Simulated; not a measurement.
Level of theory: DFT PBE, scalar-relativistic, plane waves, PAW. All cells share a 420 eV cutoff and Γ-centred k meshes spaced at most about 0.3 Å⁻¹ (about 0.25 or finer for metals, 2π included). No spin polarisation.

All energies are static (0 K, no zero-point motion).

Question: Which of these relaxed structures of Cd₃SeS₂ is the lowest in energy?
A. Space group P4/mmm (No. 123), tetragonal, a = 3.420 Å, c = 10.645 Å. Around Cd on a site of symmetry 4mm lie 4 S at 2.88 Å, 4 Se at 3.15 Å and 5 Cd at 3.30–3.42 Å; around Cd on a site of symmetry 4/mmm lie 8 S at 2.98 Å and 6 Cd at 3.30–3.42 Å; Se is surrounded by 8 Cd at 3.15 Å, 4 Se at 3.42 Å and 2 S at 3.59 Å; around S lie 8 Cd at 2.88–2.98 Å, 5 S at 3.42–3.48 Å and 1 Se at 3.59 Å.
B. Space group P-4m2 (No. 115), tetragonal, a = 4.166 Å, c = 10.801 Å. Around Cd on its first site lie 4 S at 2.60 Å and 4 Cd at 2.95 Å; Cd on its second site has 4 S at 2.60 Å and 4 Cd at 2.95 Å; Se has 4 Cd at 2.95 Å; around S lie 4 Cd at 2.60 Å; 1 more site not described.
C. Space group I-4m2 (No. 119), tetragonal, a = 4.255 Å, c = 18.031 Å. Around Cd on a site of symmetry 2mm lie 2 S at 2.58 Å and 2 Se at 2.66 Å; Cd on a site of symmetry -4m2 has 4 S at 2.58 Å; around Se lie 4 Cd at 2.66 Å; S is surrounded by 4 Cd at 2.58 Å.

Answer: C. The next of these, B, lies 0.40 eV/atom higher. Counting S or Se atoms around Cd (for each partner element, those within 1.25 times its shortest distance or 1.15 times the sum of covalent radii, where it is the nearest in units of that sum or under 1.3; the shortest distance is added where it exceeds 1.18 times the sum of covalent radii; a slash parts the counts of unlike sites): C has Cd 4; B has Cd 4; A has Cd 8/8 from 3.0 Å. All come from invented guesses. Shaken at random and relaxed again, C came back.

No dispersion correction is applied, so the spacing and binding between layers, chains or molecules are poorly described (P-4m2), and this can change margins and order among such cells. Cells without such a test can be saddle points. Some types were kept out of the candidates beforehand, so the set may lack a known form.
